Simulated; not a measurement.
The calculation used DFT PBE, scalar-relativistic, plane waves, PAW. Cutoff 420 eV, Γ-centred meshes of about 0.25 Å⁻¹ or finer for metals and 0.3 Å⁻¹ for insulators (2π included), Gaussian smearing. No spin polarisation.

All energies are static (0 K, no zero-point motion).

Compare these two cells of La3NO2, each relaxed at this level.

A.

```xyz
6
Lattice="-1.8470 1.8470 7.7735 1.8470 -1.8470 7.7735 1.8470 1.8470 -7.7735" Properties=species:S:1:pos:R:3 pbc="T T T"
La    0.0000    0.0000   12.9875
La    0.0000    0.0000    2.5594
La    0.0000    0.0000    7.7735
N     0.0000    0.0000    0.0000
O     0.0000    0.0000   10.3530
O     0.0000    0.0000    5.1939
```

B.

```xyz
6
Lattice="-1.8400 2.6046 5.5281 1.8400 -2.6046 5.5281 1.8400 2.6046 -5.5281" Properties=species:S:1:pos:R:3 pbc="T T T"
La    0.0000    2.6046    0.0000
La    1.8400    0.0000    1.8047
La    0.0000    2.6046    3.7233
N     0.0000    0.0000    0.0000
O     0.0000    0.0000    7.3407
O     0.0000    0.0000    3.7154
```

Problem. Which placement of the atoms is lower in energy, and by how much?

Solution. B is lower, by 20 meV/atom. The two share one framework of sites and differ in which element sits where. A has N and O ordered on rock salt sites, space group I4/mmm (No. 139), 17.7 Å³/atom and no gap on its mesh; B has N and O ordered on rock salt sites, space group Immm (No. 71), 17.7 Å³/atom and no gap. Counting N or O atoms around La (for each partner element, those within 1.25 times its shortest distance or 1.15 times the sum of covalent radii, where it is the nearest in units of that sum or under 1.3), A and B both have La 6. In A, La on a site of symmetry 4mm has 1 N at 2.56 Å and 5 O at 2.61–2.63 Å; N is surrounded by 6 La at 2.56–2.61 Å; O is surrounded by 6 La at 2.58–2.63 Å; 1 more site not described. In B, La on a site of symmetry mmm is surrounded by 4 O at 2.58 Å and 2 N at 2.60 Å; N is surrounded by 6 La at 2.58–2.60 Å; O is surrounded by 6 La at 2.58–2.65 Å; 1 more site not described. Both come from trial cells of a structure search.

For metals, differences of a few meV/atom aren't resolved. With atoms moved at random, A and B came back.

Wall time of the runs, where recorded: PBE cell relaxation (2 runs, 6 atoms), 47 to 70 s each on one thread; PBE phonon run, 19 min on 3 threads. They ran on AMD EPYC 9R45 (Zen 5). Launch command of the longest: `dft run input.yaml --threads 3 --pin off --max-ram 7680MiB --backend cpu --events-out ev --progress --plain --runs-dir out`. The times give a sense of scale, and aren't a controlled comparison. The hosts were shared with other jobs. The program was a development build.
